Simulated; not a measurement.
## CsCl-type GdRh

**The experiment.** The Crystallography Open Database holds a cell as deposited of cubic GdRh (space group Pm-3m), temperature not stated (1973): a = 3.435 Å, 20.27 Å³/atom.

The computed numbers are results of PBEsol, scalar-relativistic (collinear spin) in a plane-wave PAW code at 420 eV, 10×10×10 k-mesh, Gaussian smearing of 0.05 eV; PAW files: the program's generated set soft_2.

```cif
data_structure
_symmetry_space_group_name_H-M 'Pm-3m'
_symmetry_Int_Tables_number 221
_cell_length_a 3.4050
_cell_length_b 3.4050
_cell_length_c 3.4050
_cell_angle_alpha 90.000
_cell_angle_beta 90.000
_cell_angle_gamma 90.000
_cell_volume 39.48
loop_
_atom_site_label
_atom_site_type_symbol
_atom_site_symmetry_multiplicity
_atom_site_Wyckoff_symbol
_atom_site_fract_x
_atom_site_fract_y
_atom_site_fract_z
_atom_site_occupancy
Gd1 Gd 1 a 0.00000 0.00000 0.00000 1
Rh1 Rh 1 b 0.50000 0.50000 0.50000 1
```

The start was a prototype's sites filled with these elements; the Crystallography Open Database holds the compound in this structure.

Magnetic state: ferromagnetic, site spin moments Gd 6.95; Rh -0.12 μB.

The cell above was scaled in volume, its shape and atoms being fixed by the lattice's symmetry. Energies are counted from the cell above.

Cell and atoms are those of this level's equilibrium.

```csv
V (Å³/atom),ΔE (meV/atom),P (GPa),largest moment (μB)
18.95,12.4,5.2,6.94
19.34,3.0,2.5,6.95
19.74,0.0,0.0,6.95
20.13,?,?,?
20.53,10.6,-4.2,6.96
```

(1) Fill in the withheld row.

(2) What do the points give for the equilibrium volume, the bulk modulus and its pressure derivative (third-order Birch–Murnaghan)?

Answers:

(1) ΔE (meV/atom): 2.7, P (GPa): -2.2, largest moment (μB): 6.96.

(2) V0 = 19.74 Å³/atom, B0 = 116 GPa, B0′ = 4.6.

B0·V0 = 116.2 GPa × 19.74 Å³ = 14.31 eV/atom sets the scale: near the minimum ΔE ≈ ½ B0 V0 x², with x = V/V0 − 1, and a pressure of 1.2 GPa squeezes the volume by about 1 %. At the ends of the curve: x = −4.0 % predicts 11.5 meV/atom and the run gives 12.4; x = +4.0 % predicts 11.4 meV/atom and the run gives 10.6. Compression costs more and expansion less than the parabola says, since the crystal stiffens as it shrinks; B0′ measures that.

**Comparison.** The computed cell (3.405 Å, 19.74 Å³/atom) differs from the database's by −2.6 % in volume, about −0.9 % in length. PBEsol was built to cure PBE's overestimate of volumes, and the static lattice lacks thermal expansion.

Without a U the 4f levels of Gd lie too near the Fermi level, so their share of the states there, and what hangs on it, is overstated. For elements this heavy, spin–orbit coupling would shift levels and gaps; it isn't included here. Site moments are of spin, integrated over atomic spheres. No antiparallel order was tried. The run is a metal.

Time and hardware: 5 of the runs behind this (inputs of 2 atoms) took 6.9 to 12 s of wall time each (median 7.3 s), on 4 threads (processor not recorded). Launch command: `dft run input.yaml --threads 4 --pin off --max-ram 4096MiB --backend cpu --events-out ev --progress --plain --runs-dir out`. The program was a development build.
